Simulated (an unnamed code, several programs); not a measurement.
LaScN2 as one 4-atom ordering (P4/mmm) on the rocksalt lattice, relaxed with r2SCAN in the unnamed code (plane waves, PAW): the symmetry is P4/mmm (No. 123, tetragonal); conventional cell a = 3.528 Å, c = 4.953 Å, 15.41 Å³ an atom. Sc has 6 N at 2.48–2.49 Å; N has 2 Sc at 2.48 Å and 4 La at 2.49 Å; La has 6 N at 2.48–2.49 Å; N has 2 La at 2.48 Å and 4 Sc at 2.49 Å. The cell was then scaled with its shape and fractional coordinates held, which makes it stiffer than a relaxed compression. (Calculated; spin-unpolarised; the phase may be known or hypothetical.)

```tsv
V (Å³/atom)	E (meV/atom)
14.488	28.41
14.950	6.73
15.413	0.00
16.338	23.98
```

Problem. Pass a cubic E = c₀ + c₁u + c₂u² + c₃u³, with u = V − 15.297 Å³, through these points.

Solution. c₀ = 0.38, c₁ = -6.912, c₂ = 31.719, c₃ = -3.1715 (meV and Å³).

Problem. Where is the minimum, and what bulk modulus follows?

Solution. dE/du = 0 at u = +0.111, so V₀ = 15.41 Å³. B = V₀ d²E/dV² = 15.41 × (2c₂ + 6c₃u) = 15.41 × 61.329 = 945 meV/Å³, and 1 meV/Å³ is 0.16022 GPa: 151 GPa. A third-order Birch-Murnaghan fit to all five points gives 15.41 Å³ and 150 GPa.

Problem. Predict the energy and the pressure at the withheld volume, 15.875 Å³.

Solution. With u = +0.578: E ≈ 6.37 meV and P = −dE/dV ≈ -4.26 GPa. The run gives 6.36 meV and, from its stress, -4.24 GPa.

Timing: 5 of the runs behind this (r2SCAN single point; inputs of 4 atoms) took 3.6 to 4.6 s of wall time each (median 4.3 s), on 2 threads of Arm Neoverse V2. Launch command: `dft run input.yaml --threads 2 --pin off --max-ram 2764MiB --backend cpu --events-out ev --progress --plain --runs-dir out`. The hosts were shared with other jobs. The unnamed code was a development build.
